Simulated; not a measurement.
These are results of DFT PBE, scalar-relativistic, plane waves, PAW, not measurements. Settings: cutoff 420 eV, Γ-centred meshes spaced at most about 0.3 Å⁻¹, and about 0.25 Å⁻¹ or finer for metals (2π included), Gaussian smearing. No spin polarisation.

Each guess is relaxed in cell and atoms at zero pressure, on a coarse mesh first where it starts far from rest and then on a converged one. The steps can't lower the symmetry of the start, but it can rise. Energies are static (0 K, no zero-point motion).

Two unrelaxed guesses for Y₄I:

A.

```yaml
crystal:
  lattice:
    - [4.07035, -4.27415, 0.00000]
    - [4.07035, 4.27415, 0.00000]
    - [0.00000, 0.00000, 3.65505]
  atoms:
    - { symbol: Y, position: [0.81060, 0.18940, 0.50000] }
    - { symbol: Y, position: [0.18940, 0.81060, 0.50000] }
    - { symbol: Y, position: [0.28520, 0.28520, 0.00000] }
    - { symbol: Y, position: [0.71480, 0.71480, 0.00000] }
    - { symbol: I, position: [0.00000, 0.00000, 0.00000] }
```

B.

```yaml
crystal:
  lattice:
    - [5.35253, 0.00000, 0.00000]
    - [0.00000, 5.35253, 0.00000]
    - [0.00000, 0.00000, 5.35253]
  atoms:
    - { symbol: Y, position: [0.25000, 0.25000, 0.25000] }
    - { symbol: Y, position: [0.75000, 0.75000, 0.25000] }
    - { symbol: Y, position: [0.25000, 0.75000, 0.75000] }
    - { symbol: Y, position: [0.75000, 0.25000, 0.75000] }
    - { symbol: I, position: [0.00000, 0.00000, 0.00000] }
```

Question: Which guess leads to the lower structure, and by how much?

Answer: A ends lower, by 0.38 eV/atom. A: Cmmm at 25.4 Å³/atom → Cmmm at 34.8 Å³/atom; B: P-43m at 30.7 Å³/atom → P-43m at 39.6 Å³/atom. Counting Y atoms around I (those within 1.25 times the shortest such distance or 1.15 times the sum of covalent radii, 1.27 where that leaves under three), the end of A has I 6 and the end of B has I 4. End of A. Conventional cell: a = 9.443 Å, b = 9.574 Å, c = 3.847 Å. Y on a site of symmetry m2m has 2 I at 3.15 Å, 4 Y at 3.46 Å and 2 Y at 3.85 Å; around Y on a site of symmetry 2mm lie 1 I at 3.00 Å, 5 Y at 3.45–3.46 Å and 2 Y at 3.85 Å; I is surrounded by 6 Y at 3.00–3.15 Å and 2 I at 3.85 Å. End of B. Conventional cell: a = 5.829 Å. Around Y lie 1 I at 2.91 Å, 3 Y at 3.49 Å and 6 Y at 4.17 Å; I is surrounded by 4 Y at 2.91 Å.

Ends held by symmetry can be saddle points. Spin–orbit coupling, which can matter for I, is left out. A magnetic state wasn't ruled out in cells without spin, among them Cmmm, P-43m.
